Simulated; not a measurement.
LuN: one input, then a changed one

The cell was built from the rocksalt type and relaxed in the same program; it needn't be a known or the stable phase. The listed cell was then made from it by scaling, straining or moving an atom.

First run: DFT, PBE, all-electron LAPW, scalar-relativistic.

Command: `dft run input.yaml --threads 1 --pin off --max-ram 2048MiB --backend cpu --events-out ev --progress --plain --runs-dir out` The run took 13 s on 1 thread of Intel(R) Xeon(R) Platinum 8488C (Sapphire Rapids) (shared host).

```yaml
crystal:
  lattice:
    - [0.0, 2.4043629041, 2.4043629041]
    - [2.4043629041, 0.0, 2.4043629041]
    - [2.4043629041, 2.4043629041, 0.0]
  atoms:
    - { symbol: Lu, position: [0.0, 0.0, 0.0] }
    - { symbol: "N", position: [0.5, 0.5, 0.5] }
kpoints:
  mp_grid: { grid: [12, 12, 12] }
scf:
  occupations: { method: fermi_dirac, width: 0.05 }
hamiltonian:
  xc: pbe
  pseudopotentials: { kind: all_electron, lapw: { basis_error: 0.0005 } }
output:
  forces: true
  stress: true
  eigenvalues: true
```

Result: converged; pressure -4.68 GPa; no gap on the k mesh; 8 SCF iterations.

Spin–orbit coupling is left out, though it moves levels of the heavy atoms by tenths of an eV or more.

The input is then changed:

```diff
@@ -8,5 +8,5 @@
     - { symbol: "N", position: [0.5, 0.5, 0.5] }
 kpoints:
-  mp_grid: { grid: [12, 12, 12] }
+  mp_grid: { grid: [10, 10, 10] }
 scf:
   occupations: { method: fermi_dirac, width: 0.05 }
@@ -18,3 +18,4 @@
   stress: true
   eigenvalues: true
+accuracy: medium
```

(1) What does the second run give?

Answers

(1) It converged; energy at zero smearing +0.2 meV/atom from the first run; pressure -4.68 GPa; no gap on the k mesh; 8 SCF iterations.
